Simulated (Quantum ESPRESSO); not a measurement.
A run of Quantum ESPRESSO 7.5 is set up as follows.

Contents of pw.in:

```
&CONTROL
  calculation = 'scf'
  prefix = 'pwscf'
  outdir = './tmp'
  pseudo_dir = './pseudo'
  tprnfor = .true.
  disk_io = 'nowf'
/
&SYSTEM
  ibrav = 0
  nat = 6
  ntyp = 4
  ecutwfc = 45
  ecutrho = 360
  nbnd = 37
  occupations = 'smearing'
  smearing = 'gaussian'
  degauss = 0.00367493
  nspin = 2
  starting_magnetization(1) = 0.0769
  starting_magnetization(2) = 0
  starting_magnetization(3) = -0.0769
  starting_magnetization(4) = -0
  nosym = .true.
/
&ELECTRONS
  conv_thr = 2.4d-07
  electron_maxstep = 120
  mixing_beta = 0.3
  mixing_ndim = 12
  startingpot = 'file'
  mixing_fixed_ns = 8
/
ATOMIC_SPECIES
V1    50.9415 v_lda_v1.4.uspp.F.UPF
S1    32.0600 s_lda_v1.4.uspp.F.UPF
V2    50.9415 v_lda_v1.4.uspp.F.UPF
S2    32.0600 s_lda_v1.4.uspp.F.UPF
CELL_PARAMETERS angstrom
  -1.7320781300    3.0000473200    5.5884030100
   3.4641562500    0.0000000000    5.5884030100
   1.7320781200    3.0000473200    0.0000000000
ATOMIC_POSITIONS crystal
V1     0.0000000000    0.0000000000    0.0000000000
S1     0.2926666667    0.9593333333    0.3740000000
S1     0.2073333333    0.5406666667    0.1260000000
V2     0.5000000000    0.5000000000    0.5000000000
S2     0.7926666667    0.4593333333    0.8740000000
S2     0.7073333333    0.0406666667    0.6260000000
K_POINTS automatic
3 3 3 0 0 0
HUBBARD {atomic}
U V1-3d 6.0
U V2-3d 6.0
```

start.in

```
&CONTROL
  calculation = 'scf'
  prefix = 'pwscf'
  outdir = './tmp'
  pseudo_dir = './pseudo'
  disk_io = 'nowf'
/
&SYSTEM
  ibrav = 0
  nat = 6
  ntyp = 4
  ecutwfc = 45
  ecutrho = 360
  nbnd = 37
  occupations = 'smearing'
  smearing = 'gaussian'
  degauss = 0.00367493
  nspin = 2
  starting_magnetization(1) = 0.0769
  starting_magnetization(2) = 0
  starting_magnetization(3) = -0.0769
  starting_magnetization(4) = -0
  nosym = .true.
/
&ELECTRONS
  conv_thr = 2.4d-07
  electron_maxstep = 1
  mixing_beta = 0.3
  mixing_ndim = 12
  scf_must_converge = .false.
/
ATOMIC_SPECIES
V1    50.9415 v_lda_v1.4.uspp.F.UPF
S1    32.0600 s_lda_v1.4.uspp.F.UPF
V2    50.9415 v_lda_v1.4.uspp.F.UPF
S2    32.0600 s_lda_v1.4.uspp.F.UPF
CELL_PARAMETERS angstrom
  -1.7320781300    3.0000473200    5.5884030100
   3.4641562500    0.0000000000    5.5884030100
   1.7320781200    3.0000473200    0.0000000000
ATOMIC_POSITIONS crystal
V1     0.0000000000    0.0000000000    0.0000000000
S1     0.2926666667    0.9593333333    0.3740000000
S1     0.2073333333    0.5406666667    0.1260000000
V2     0.5000000000    0.5000000000    0.5000000000
S2     0.7926666667    0.4593333333    0.8740000000
S2     0.7073333333    0.0406666667    0.6260000000
K_POINTS automatic
3 3 3 0 0 0
HUBBARD {atomic}
U V1-3d 6.0
U V2-3d 6.0
```

The input occup.txt:

```
 0.0000  0.0000  0.0000  0.0000  0.0000
 0.0000  1.0000  0.0000  0.0000  0.0000
 0.0000  0.0000  0.0000  0.0000  0.0000
 0.0000  0.0000  0.0000  0.0000  0.0000
 0.0000  0.0000  0.0000  0.0000  0.0000
 0.0000  0.0000  0.0000  0.0000  0.0000
 0.0000  0.0000  0.0000  0.0000  0.0000
 0.0000  0.0000  0.0000  0.0000  0.0000
 0.0000  0.0000  0.0000  0.0000  0.0000
 0.0000  0.0000  0.0000  0.0000  0.0000
 0.0000  0.0000  0.0000  0.0000  0.0000
 0.0000  0.0000  0.0000  0.0000  0.0000
 0.0000  0.0000  0.0000  0.0000  0.0000
 0.0000  0.0000  0.0000  0.0000  0.0000
 0.0000  0.0000  0.0000  0.0000  0.0000
 0.0000  0.0000  0.0000  0.0000  0.0000
 0.0000  0.0000  0.0000  0.0000  0.0000
 0.0000  0.0000  0.0000  0.0000  0.0000
 0.0000  0.0000  0.0000  0.0000  0.0000
 0.0000  0.0000  0.0000  0.0000  0.0000
 0.0000  0.0000  0.0000  0.0000  0.0000
 0.0000  0.0000  0.0000  0.0000  0.0000
 0.0000  0.0000  0.0000  0.0000  0.0000
 0.0000  0.0000  0.0000  0.0000  0.0000
 0.0000  0.0000  0.0000  0.0000  0.0000
 0.0000  0.0000  0.0000  0.0000  0.0000
 0.0000  0.0000  0.0000  0.0000  0.0000
 0.0000  0.0000  0.0000  0.0000  0.0000
 0.0000  0.0000  0.0000  0.0000  0.0000
 0.0000  0.0000  0.0000  0.0000  0.0000
 0.0000  0.0000  0.0000  0.0000  0.0000
 0.0000  0.0000  0.0000  0.0000  0.0000
 0.0000  0.0000  0.0000  0.0000  0.0000
 0.0000  0.0000  0.0000  0.0000  0.0000
 0.0000  0.0000  0.0000  0.0000  0.0000
 0.0000  0.0000  0.0000  0.0000  0.0000
 0.0000  1.0000  0.0000  0.0000  0.0000
 0.0000  0.0000  0.0000  0.0000  0.0000
 0.0000  0.0000  0.0000  0.0000  0.0000
 0.0000  0.0000  0.0000  0.0000  0.0000
 0.0000  0.0000  0.0000  0.0000  0.0000
 0.0000  0.0000  0.0000  0.0000  0.0000
 0.0000  0.0000  0.0000  0.0000  0.0000
 0.0000  0.0000  0.0000  0.0000  0.0000
 0.0000  0.0000  0.0000  0.0000  0.0000
 0.0000  0.0000  0.0000  0.0000  0.0000
 0.0000  0.0000  0.0000  0.0000  0.0000
 0.0000  0.0000  0.0000  0.0000  0.0000
 0.0000  0.0000  0.0000  0.0000  0.0000
 0.0000  0.0000  0.0000  0.0000  0.0000
 0.0000  0.0000  0.0000  0.0000  0.0000
 0.0000  0.0000  0.0000  0.0000  0.0000
 0.0000  0.0000  0.0000  0.0000  0.0000
 0.0000  0.0000  0.0000  0.0000  0.0000
 0.0000  0.0000  0.0000  0.0000  0.0000
 0.0000  0.0000  0.0000  0.0000  0.0000
 0.0000  0.0000  0.0000  0.0000  0.0000
 0.0000  0.0000  0.0000  0.0000  0.0000
 0.0000  0.0000  0.0000  0.0000  0.0000
 0.0000  0.0000  0.0000  0.0000  0.0000
```

Potentials or basis: GBRV 1.5 LDA.

The run is started by

```sh
$ OMP_NUM_THREADS=1 pw.x -in start.in > start.out
$ cp occup.txt tmp/pwscf.save/occup.txt
$ OMP_NUM_THREADS=1 pw.x -in pw.in > pw.out
```

(1) What does it give for the band gap on the k mesh?

(2) Predict the largest force.

(3) What does it give for the absolute moment?

Answers

(1) none (metal or under the smearing width).

(2) 0.563 eV/Å.

(3) 3.05 μB per cell.

Caveat: the k mesh is coarse (spacing up to 0.63 Å⁻¹), so the values aren't converged.

Timing: the LDA+U single point behind this (6 atoms in its input) took 17 min (wall time) on one thread of Arm Neoverse V2. The host was shared with other jobs, which can slow a run.
